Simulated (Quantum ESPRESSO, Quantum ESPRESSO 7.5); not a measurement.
# Ionisation energy and electron affinity at Si(110)

How deep do the band edges lie under the vacuum at Si(110), and what does relaxation change?

Program: Quantum ESPRESSO 7.5. Level of theory: plane-wave DFT, PBE, GBRV ultrasoft pseudopotentials. Results are calculated unless marked as measured.

### Step 1. The structure

The cell holds 18 atoms: 18 Si. Cell: a = 5.470 Å, b = 3.868 Å, c = 31.471 Å, α = 90.0°, β = 90.0°, γ = 90.0°. It derives from Si. Vacuum lies along c.

### Step 2. SCF with pw.x of the ideal slab

First the slab as cut from the crystal, for comparison.

Contents of ideal.in:

```
&control
  prefix = 'ideal'
  outdir = './out'
  pseudo_dir = './pseudo'
  calculation = 'scf'
  tprnfor = .true.
/
&system
  ibrav = 0
  nat = 18
  ntyp = 1
  ecutwfc = 40
  ecutrho = 200
  occupations = 'smearing'
  smearing = 'fd'
  degauss = 0.002
/
&electrons
  conv_thr = 1e-07
  mixing_beta = 0.4
  electron_maxstep = 120
  mixing_mode = 'plain'
/
ATOMIC_SPECIES
  Si  28.0850  si_pbe_v1.uspp.F.UPF
CELL_PARAMETERS angstrom
  5.47000000000000 0.00000000000000 0.00000000000000
  0.00000000000000 3.86787409309041 0.00000000000000
  0.00000000000000 0.00000000000000 31.47149637236166
ATOMIC_POSITIONS crystal
  Si  0.000000000000 0.000000000000 0.254198272155
  Si  0.250000000000 0.500000000000 0.254198272155
  Si  0.500000000000 0.500000000000 0.315648704117
  Si  0.750000000000 0.000000000000 0.315648704117
  Si  0.000000000000 0.000000000000 0.377099136078
  Si  0.250000000000 0.500000000000 0.377099136078
  Si  0.500000000000 0.500000000000 0.438549568039
  Si  0.750000000000 0.000000000000 0.438549568039
  Si  0.000000000000 0.000000000000 0.500000000000
  Si  0.250000000000 0.500000000000 0.500000000000
  Si  0.500000000000 0.500000000000 0.561450431961
  Si  0.750000000000 0.000000000000 0.561450431961
  Si  0.000000000000 0.000000000000 0.622900863922
  Si  0.250000000000 0.500000000000 0.622900863922
  Si  0.500000000000 0.500000000000 0.684351295883
  Si  0.750000000000 0.000000000000 0.684351295883
  Si  0.000000000000 0.000000000000 0.745801727845
  Si  0.250000000000 0.500000000000 0.745801727845
K_POINTS automatic
  4 6 1 0 0 0
```

The run is started by

```bash
> OMP_NUM_THREADS=1 mpirun -n 4 pw.x -nk 2 -in ideal.in > ideal.out
```

What it wrote:

```text
Program PWSCF v.7.5 starts
[citation notice left out]

     Parallel version (MPI & OpenMP), running on       4 processor cores
     Number of MPI processes:                 4
     Threads/MPI process:                     1

     MPI processes distributed on     1 nodes
[...]
Current dimensions of program PWSCF are:
     Max number of different atomic species (ntypx) = 10
     Max number of k-points (npk) =  40000
     Max angular momentum in pseudopotentials (lmaxx) =  4
     Message from routine setup:
     using ibrav=0 with symmetry is DISCOURAGED, use correct ibrav instead

     K-points division:     npool     =       2
     R & G space division:  proc/nbgrp/npool/nimage =       2
     Subspace diagonalization in iterative solution of the eigenvalue problem:
     a serial algorithm will be used

     Parallelization info
     --------------------
     sticks:   dense  smooth     PW     G-vecs:    dense   smooth      PW
     Min         605     482    138               107419    76854   12168
     Max         606     483    139               107434    76857   12185
     Sum        1211     965    277               214853   153711   24353

     Using Slab Decomposition

     bravais-lattice index     =            0
     lattice parameter (alat)  =      10.3368  a.u.
     unit-cell volume          =    4493.3852 (a.u.)^3
     number of atoms/cell      =           18
     number of atomic types    =            1
     number of electrons       =        72.00
     number of Kohn-Sham states=           43
     kinetic-energy cutoff     =      40.0000  Ry
     charge density cutoff     =     200.0000  Ry
     scf convergence threshold =      1.0E-07
     mixing beta               =       0.4000
     number of iterations used =            8  plain     mixing
     Exchange-correlation= SLA  PW   PBE  PBE
                           (   1   4   3   4   0   0   0)

     celldm(1)=  10.336802  celldm(2)=   0.000000  celldm(3)=   0.000000
     celldm(4)=   0.000000  celldm(5)=   0.000000  celldm(6)=   0.000000

     crystal axes: (cart. coord. in units of alat)
               a(1) = (   1.000000   0.000000   0.000000 )
               a(2) = (   0.000000   0.707107   0.000000 )
               a(3) = (   0.000000   0.000000   5.753473 )

     reciprocal axes: (cart. coord. in units 2 pi/alat)
               b(1) = (  1.000000  0.000000  0.000000 )
               b(2) = (  0.000000  1.414214  0.000000 )
               b(3) = (  0.000000  0.000000  0.173808 )

     PseudoPot. # 1 for Si read from file:
     ./pseudo/si_pbe_v1.uspp.F.UPF
     Pseudo is Ultrasoft + core correction, Zval =  4.0
     Generated by new atomic code, or converted to UPF format
     Using radial grid of  899 points,  6 beta functions with:
                l(1) =   0
                l(2) =   0
                l(3) =   1
                l(4) =   1
                l(5) =   2
                l(6) =   2
     Q(r) pseudized with  8 coefficients,  rinner =    0.900   0.900   0.900
                                                       0.900   0.900

     atomic species   valence    mass     pseudopotential
     Si                4.00    28.08500     Si( 1.00)

      8 Sym. Ops., with inversion, found ( 4 have fractional translation)

   Cartesian axes

     site n.     atom                  positions (alat units)
         1        Si     tau(   1) = (   0.0000000   0.0000000   1.4625229  )
         2        Si     tau(   2) = (   0.2500000   0.3535534   1.4625229  )
         3        Si     tau(   3) = (   0.5000000   0.3535534   1.8160762  )
         4        Si     tau(   4) = (   0.7500000   0.0000000   1.8160762  )
         5        Si     tau(   5) = (   0.0000000   0.0000000   2.1696296  )
         6        Si     tau(   6) = (   0.2500000   0.3535534   2.1696296  )
         7        Si     tau(   7) = (   0.5000000   0.3535534   2.5231830  )
         8        Si     tau(   8) = (   0.7500000   0.0000000   2.5231830  )
         9        Si     tau(   9) = (   0.0000000   0.0000000   2.8767364  )
        10        Si     tau(  10) = (   0.2500000   0.3535534   2.8767364  )
        11        Si     tau(  11) = (   0.5000000   0.3535534   3.2302898  )
        12        Si     tau(  12) = (   0.7500000   0.0000000   3.2302898  )
        13        Si     tau(  13) = (   0.0000000   0.0000000   3.5838432  )
        14        Si     tau(  14) = (   0.2500000   0.3535534   3.5838432  )
        15        Si     tau(  15) = (   0.5000000   0.3535534   3.9373966  )
        16        Si     tau(  16) = (   0.7500000   0.0000000   3.9373966  )
        17        Si     tau(  17) = (   0.0000000   0.0000000   4.2909500  )
        18        Si     tau(  18) = (   0.2500000   0.3535534   4.2909500  )

     number of k points=    12  Fermi-Dirac smearing, width (Ry)=  0.0020
                       cart. coord. in units 2pi/alat
        k(    1) = (   0.0000000   0.0000000   0.0000000), wk =   0.0833333
        k(    2) = (   0.0000000   0.2357023   0.0000000), wk =   0.1666667
        k(    3) = (   0.0000000   0.4714045   0.0000000), wk =   0.1666667
        k(    4) = (   0.0000000  -0.7071068   0.0000000), wk =   0.0833333
        k(    5) = (   0.2500000   0.0000000   0.0000000), wk =   0.1666667
        k(    6) = (   0.2500000   0.2357023   0.0000000), wk =   0.3333333
        k(    7) = (   0.2500000   0.4714045   0.0000000), wk =   0.3333333
        k(    8) = (   0.2500000  -0.7071068   0.0000000), wk =   0.1666667
        k(    9) = (  -0.5000000   0.0000000   0.0000000), wk =   0.0833333
        k(   10) = (  -0.5000000   0.2357023   0.0000000), wk =   0.1666667
        k(   11) = (  -0.5000000   0.4714045   0.0000000), wk =   0.1666667
        k(   12) = (  -0.5000000  -0.7071068   0.0000000), wk =   0.0833333

     Dense  grid:   214853 G-vectors     FFT dimensions: (  48,  36, 270)

     Smooth grid:   153711 G-vectors     FFT dimensions: (  48,  30, 240)

     Estimated max dynamical RAM per process >     349.09 MB

     Estimated total dynamical RAM >       1.31 GB

     Initial potential from superposition of free atoms

     starting charge      71.9879, renormalised to      72.0000

     negative rho (up, down):  1.373E-03 0.000E+00
     Starting wfcs are   72 randomized atomic wfcs

     total cpu time spent up to now is        4.5 secs

     per-process dynamical memory:   162.7 Mb

     Self-consistent Calculation

     iteration #  1     ecut=    40.00 Ry     beta= 0.40
     Davidson diagonalization with overlap
     ethr =  1.00E-02,  avg # of iterations =  2.8

[...]
iteration #  3     ecut=    40.00 Ry     beta= 0.40
[...]
negative rho (up, down):  1.661E-03 0.000E+00

[...]
total energy              =    -172.22067435 Ry
     estimated scf accuracy    <       2.43076884 Ry

     iteration #  4     ecut=    40.00 Ry     beta= 0.40
[...]
negative rho (up, down):  1.715E-03 0.000E+00

[...]
total energy              =    -172.36492597 Ry
     estimated scf accuracy    <       0.14524656 Ry

     iteration #  5     ecut=    40.00 Ry     beta= 0.40
[...]
negative rho (up, down):  1.740E-03 0.000E+00

[...]
total energy              =    -172.37938550 Ry
     estimated scf accuracy    <       0.01979595 Ry

     iteration #  6     ecut=    40.00 Ry     beta= 0.40
[...]
negative rho (up, down):  1.745E-03 0.000E+00

[...]
total energy              =    -172.38003095 Ry
     estimated scf accuracy    <       0.00419946 Ry

     iteration #  7     ecut=    40.00 Ry     beta= 0.40
[...]
negative rho (up, down):  1.746E-03 0.000E+00

[...]
total energy              =    -172.38045190 Ry
     estimated scf accuracy    <       0.00006597 Ry

     iteration #  8     ecut=    40.00 Ry     beta= 0.40
[...]
c_bands:  1 eigenvalues not converged
[...]
negative rho (up, down):  1.748E-03 0.000E+00

[...]
total energy              =    -172.38050784 Ry
     estimated scf accuracy    <       0.00016441 Ry

     iteration #  9     ecut=    40.00 Ry     beta= 0.40
[...]
negative rho (up, down):  1.749E-03 0.000E+00

[...]
total energy              =    -172.38051769 Ry
     estimated scf accuracy    <       0.00000480 Ry

     iteration # 10     ecut=    40.00 Ry     beta= 0.40
[...]
negative rho (up, down):  1.750E-03 0.000E+00

[...]
total energy              =    -172.38051895 Ry
     estimated scf accuracy    <       0.00000039 Ry

     iteration # 11     ecut=    40.00 Ry     beta= 0.40
[...]
negative rho (up, down):  1.750E-03 0.000E+00

[...]
total energy              =    -172.38051915 Ry
     estimated scf accuracy    <       0.00000011 Ry

     iteration # 12     ecut=    40.00 Ry     beta= 0.40
[...]
negative rho (up, down):  1.750E-03 0.000E+00

[...]
End of self-consistent calculation

          k = 0.0000 0.0000 0.0000 ( 19245 PWs)   bands (ev):

   -10.7380 -10.3957  -9.9061  -9.2901  -8.5758  -7.8468  -7.2321  -6.8501
    -6.7657  -6.6689  -6.2966  -5.7384  -4.9972  -4.0750  -3.0983  -3.0884
    -2.9708  -2.4498  -2.4350  -1.8029  -1.7393  -1.7041  -1.4582  -1.4309
    -1.0776  -0.6776  -0.6254  -0.3055  -0.1333   0.1184   0.3258   0.6887
     0.9321   0.9838   1.0597   1.2092   1.7050   1.8348   2.1118   2.1764
     2.5329   2.5887   3.0886

          k = 0.0000 0.2357 0.0000 ( 19241 PWs)   bands (ev):

   -10.5007 -10.1581  -9.6677  -9.0497  -8.3326  -7.5990  -6.9787  -6.8145
    -6.5927  -6.5069  -6.4455  -5.8933  -5.1622  -4.2571  -3.1879  -2.9022
    -2.8931  -2.6930  -2.4005  -2.2646  -2.2547  -2.0247  -1.9901  -1.6412
    -1.5517  -1.3050  -1.0714  -0.9359  -0.6602  -0.6510  -0.6299  -0.3210
    -0.1153   0.0817   0.7622   0.8283   1.7536   2.0679   2.6933   2.8275
     2.8798   3.4610   3.7978

          k = 0.0000 0.4714 0.0000 ( 19197 PWs)   bands (ev):

    -9.8073  -9.4635  -8.9696  -8.3449  -7.6169  -7.5443  -7.1875  -6.8666
    -6.6617  -6.2261  -5.9789  -5.8255  -5.7346  -5.1574  -4.2548  -3.4140
    -3.2435  -2.9487  -2.8601  -2.7267  -2.5503  -2.3691  -2.3624  -2.1073
    -1.8092  -1.8073  -1.6838  -1.3606  -1.3550  -1.3185  -1.2441  -1.1327
    -0.8888  -0.2271   0.5332   0.6217   1.5193   1.6968   1.9998   2.1423
     2.7293   2.9307   2.9870

          k = 0.0000-0.7071 0.0000 ( 19226 PWs)   bands (ev):

    -8.7364  -8.7364  -8.3891  -8.3891  -7.8858  -7.8858  -7.2440  -7.2440
    -6.4887  -6.4887  -5.6961  -5.6961  -5.0040  -5.0040  -4.5663  -4.5663
    -4.4632  -4.4632  -2.6138  -2.6138  -2.3499  -2.3499  -2.0443  -2.0443
    -1.8562  -1.8562  -1.7893  -1.7893  -1.6095  -1.6095  -1.2524  -1.2524
    -0.7588  -0.7588   0.9251   0.9251   1.0079   1.0079   1.9864   1.9864
     2.1546   2.1546   2.7337

          k = 0.2500 0.0000 0.0000 ( 19251 PWs)   bands (ev):

   -10.4724 -10.1374  -9.6647  -9.0889  -8.4882  -8.4194  -8.2240  -7.9011
    -7.8728  -5.4950  -5.4476  -4.9046  -4.9015  -4.6350  -3.9400  -2.9225
    -2.2694  -2.2466  -1.8024  -1.7242  -1.5176  -1.5020  -1.2347  -0.8824
    -0.8545  -0.8322  -0.4857  -0.2033  -0.0996   0.0911   0.1574   0.1890
     0.4321   0.4402   0.9422   1.0336   1.5905   1.6557   2.0406   2.4687
     2.8674   3.0079   3.1465

          k = 0.2500 0.2357 0.0000 ( 19222 PWs)   bands (ev):

   -10.2403  -9.9046  -9.4303  -8.8514  -8.2591  -8.2422  -8.0326  -7.6749
    -7.6634  -5.4892  -5.4484  -5.0301  -4.9975  -4.7269  -3.9559  -2.9856
    -2.6396  -2.6319  -2.2601  -2.1877  -2.0151  -1.8951  -1.7089  -1.5734
    -1.3935  -1.2156  -1.0787  -1.0711  -0.9525  -0.8582  -0.4968  -0.4912
     0.0612   0.2406   0.9777   1.1510   1.5519   1.5989   2.9506   3.2067
     3.2192   3.7637   3.8490

[...]
the Fermi energy is     1.1391 ev

!    total energy              =    -172.38051915 Ry
     estimated scf accuracy    <       0.00000003 Ry
     smearing contrib. (-TS)   =      -0.00249461 Ry
     internal energy E=F+TS    =    -172.37802453 Ry

     The total energy is F=E-TS. E is the sum of the following terms:
     one-electron contribution =   -1665.71108831 Ry
     hartree contribution      =     852.37508839 Ry
     xc contribution           =     -76.82402696 Ry
     ewald contribution        =     717.78200235 Ry

     convergence has been achieved in  12 iterations

     negative rho (up, down):  1.750E-03 0.000E+00

     Forces acting on atoms (cartesian axes, Ry/au):

     atom    1 type  1   force =     0.02654533    0.00000000    0.00953844
     atom    2 type  1   force =    -0.02654533   -0.00000000    0.00953844
     atom    3 type  1   force =     0.00085739    0.00000000   -0.00926014
     atom    4 type  1   force =    -0.00085739   -0.00000000   -0.00926014
     atom    5 type  1   force =     0.00456415    0.00000000   -0.00074903
     atom    6 type  1   force =    -0.00456415    0.00000000   -0.00074903
     atom    7 type  1   force =     0.00118731    0.00000000    0.00061189
     atom    8 type  1   force =    -0.00118731   -0.00000000    0.00061189
     atom    9 type  1   force =     0.00231175    0.00000000    0.00000000
     atom   10 type  1   force =    -0.00231175    0.00000000    0.00000000
     atom   11 type  1   force =     0.00118731    0.00000000   -0.00061189
     atom   12 type  1   force =    -0.00118731    0.00000000   -0.00061189
     atom   13 type  1   force =     0.00456415    0.00000000    0.00074903
     atom   14 type  1   force =    -0.00456415    0.00000000    0.00074903
     atom   15 type  1   force =     0.00085739   -0.00000000    0.00926014
     atom   16 type  1   force =    -0.00085739    0.00000000    0.00926014
     atom   17 type  1   force =     0.02654533   -0.00000000   -0.00953844
     atom   18 type  1   force =    -0.02654533    0.00000000   -0.00953844

     Total force =     0.060265     Total SCF correction =     0.000365

[...]
=------------------------------------------------------------------------------=
   JOB DONE.
=------------------------------------------------------------------------------=
```

Run time: 1.9 min. Hardware: 4 MPI ranks of Arm Neoverse V1, shared host; peak memory 1.3 GiB.

This step gave:

| Quantity | Value |
| --- | --- |
| free energy | -2345.3564 eV |
| energy at zero smearing | -2345.3395 eV |
| Fermi energy | 1.139 eV |

### Step 3. Potential by pp.x of the ideal slab

The vacuum level is read from the electrostatic potential (plot_num = 11), averaged over planes.

Contents of ideal.pot.in:

```
&inputpp
  prefix = 'ideal'
  outdir = './out'
  filplot = 'ideal.pot.dat'
  plot_num = 11
/
```

The run is started by

```bash
> OMP_NUM_THREADS=1 mpirun -n 4 pp.x -in ideal.pot.in > ideal.pot.out
```

What it wrote:

```text
[banner, memory and clock lines left out]
Program POST-PROC v.7.5 starts

          URL

     ./out/ideal.save/

     IMPORTANT: XC functional enforced from input :
     Exchange-correlation= PBE
                           (   1   4   3   4   0   0   0)
     Any further DFT definition will be discarded
     Please, verify this is what you really want

     negative rho (up, down):  1.750E-03 0.000E+00

     Calling punch_plot, plot_num =  11
     Writing data to file  ideal.pot.dat
     Message from routine chdens:
     namelist plot not found or invalid, exiting
```

Run time: 1.2 s. Hardware: 4 MPI ranks; peak memory 0.21 GiB.

This step gave:

```
work function of the upper face                                       : 4.927 eV
slope of the potential above                                          : 1.98e-4 eV/Å
upper vacuum line continued to the top atoms, over the Fermi level    : 4.926 eV
work function of the lower face                                       : 4.927 eV
slope of the potential below                                          : -1.30e-4 eV/Å
lower vacuum line continued to the bottom atoms, over the Fermi level : 4.926 eV
```

### Step 4. Macroscopic average

A running mean over two layers gives the mean potential in the slab's middle.

Contents of ideal.avg.in:

```
1
ideal.pot.dat
1.0
325
3
7.3092227205
```

The run is started by

```bash
> OMP_NUM_THREADS=1 average.x < ideal.avg.in > ideal.avg.out
```

What it wrote:

```text
[banner, memory and clock lines left out]
Program AVERAGE v.7.5 starts

          URL

     Reading header from file  ideal.pot.dat
     Reading data from file  ideal.pot.dat
     Output written to file avg.dat

[...]
```

The job ended after 0.6 s (1 MPI rank; peak memory 0.12 GiB).

This step gave:

```
average.x's running mean in the middle layers, on the run's own zero                  : -3.561 eV
mean potential by an exact Fourier window in the middle layers, on the run's own zero : -3.561 eV
```

Electrostatic potential energy of an electron; zero at the Fermi level; window 3.8679 Å. Table of potential energy, running mean by z:

| z (Å) | potential energy, running mean (eV) |
| --- | --- |
| 0 | 4.93 |
| 2 | 4.93 |
| 4 | 4.91 |
| 6 | 2.84 |
| 8 | -2.08 |
| 10 | -4.36 |
| 12 | -4.55 |
| 14 | -4.62 |
| 16 | -4.64 |
| 18 | -4.64 |
| 20 | -4.58 |
| 22 | -4.37 |
| 24 | -0.529 |
| 26 | 4.24 |
| 28 | 4.92 |
| 30 | 4.93 |

(Part 1 of 6 ends here.)

[Logs are printed without paths, hosts, clocks, repeated set-up lines and the standing remarks that a program may print on its own settings, such as how far it seeks lower states.]

[Hosts, paths, dates, database ids (printed as entryN), source tags and the programs' standing remarks are cut or masked in the printed files.]

[Maps of the electrostatic potential energy from the unnamed code leave out the sawtooth potential of an applied field or a dipole correction, so their vacuum need not be flat; planar profiles and work functions include it.]
